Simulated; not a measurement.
6 guesses for La2Ta and where they end

All numbers below come from DFT PBE, scalar-relativistic, plane waves, PAW. All cells share a 420 eV cutoff and Γ-centred k meshes spaced about 0.3 Å⁻¹ or finer (0.25 for metals, 2π included). No spin polarisation in the final relaxations.

Each guess was relaxed in cell and atoms at zero pressure, within the symmetry of its start. All energies are static (0 K, no zero-point motion). Coordination counts all near atoms (those within 1.25 times the shortest distance at each site; a plus sign parts nearer from farther groups; a slash parts the counts of unlike sites).

| guess | made from | start group | V start (Å³/atom) | end group | V end (Å³/atom) | coordination at the end | gap on mesh (eV) | E over the lowest end (meV/atom) |
| --- | --- | --- | --- | --- | --- | --- | --- | --- |
| 1 | Li2Mg type | R32 | 35.0 | ? | ? | ? | ? | ? |
| 2 | In2Bi type | P-6m2 | 27.9 | P-6m2 | 28.1 | La 11/14, Ta 11 | 0 | 9 |
| 3 | random cell | P3m1 | 31.9 | P-3m1 | 28.0 | La 9+3, Ta 12 | 0 | 0 |
| 4 | random cell | P6/mmm | 32.4 | P6/mmm | 27.2 | La 5+6, Ta 2+12 | 0 | 12 |
| 5 | random cell | I4/mmm | 28.2 | I4/mmm | 28.7 | La 5+9, Ta 8+6 | 0 | 21 |
| 6 | Sm2C type | R-3m | 28.9 | R-3m | 28.2 | La 9+3, Ta 12 | 0 | 5 |

Guess 1 as it starts:

```xyz
6
Lattice="3.1623 1.8258 6.0596 -3.1623 1.8258 6.0596 0.0000 -3.6515 6.0596" Properties=species:S:1:pos:R:3 pbc="T T T"
La    1.0498   -1.8331    6.0596
La    1.0626    1.8258    6.0596
La   -2.1125    0.0074    6.0596
La    0.0000    0.0000    9.0894
Ta    0.0000    0.0000   15.1407
Ta    0.0000    0.0000    3.0382
```

**Question.** Predict the end of this guess and its energy over the lowest end.

**Answer.** It ends in La and Ta ordered on hcp sites, space group R32 (No. 155), with a = 5.787 Å, c = 17.108 Å, 27.6 Å³/atom and no gap. It lies 53 meV/atom over the lowest end, above guess 5 and so the highest of the set. Counting all near atoms, this end has La 12, Ta 12 and the lowest (guess 3) has La 9+3, Ta 12.

```xyz
6
Lattice="2.8937 1.6707 5.7027 -2.8937 1.6707 5.7027 0.0000 -3.3413 5.7027" Properties=species:S:1:pos:R:3 pbc="T T T"
La    0.9199   -1.7481    5.7027
La    1.0540    1.6707    5.7027
La   -1.9738    0.0774    5.7027
La    0.0000    0.0000    8.5541
Ta    0.0000    0.0000   14.2561
Ta    0.0000    0.0000    2.8521
```

The zero of energy is the elements' standard structures at the same level; no fitted shifts are applied.

**Question.** Is the lowest end bound against the elements?

**Answer.** No: its formation energy is +0.52 eV/atom. The separate elements lie lower, so it is unstable against them.

For metals, differences of a few meV/atom aren't resolved. Spin–orbit coupling, which can matter for Ta, is left out. A magnetic state wasn't ruled out in cells without spin, among them R-3m, P-6m2, P6/mmm, I4/mmm. With atoms moved at random, P-3m1 (by 225 meV/atom) fell into a lower structure; P-6m2 came back. Without a clear test, and held by symmetry: R-3m, P6/mmm, I4/mmm and R32. A lower structure may well exist outside this small set. Some types were kept out of the candidates beforehand, so the set may lack a known form.

Run times: 12 of the runs behind this (PBE cell relaxation; inputs of 3 to 6 atoms) needed 7.7 s to 2.8 min of wall time each (median 49 s), on one thread of Arm Neoverse V1. Launch command: `dft run input.yaml --threads 1 --pin off --max-ram 2560MiB --backend cpu --events-out ev --progress --plain --runs-dir out`. The hosts were shared with other jobs. The program was a development build.
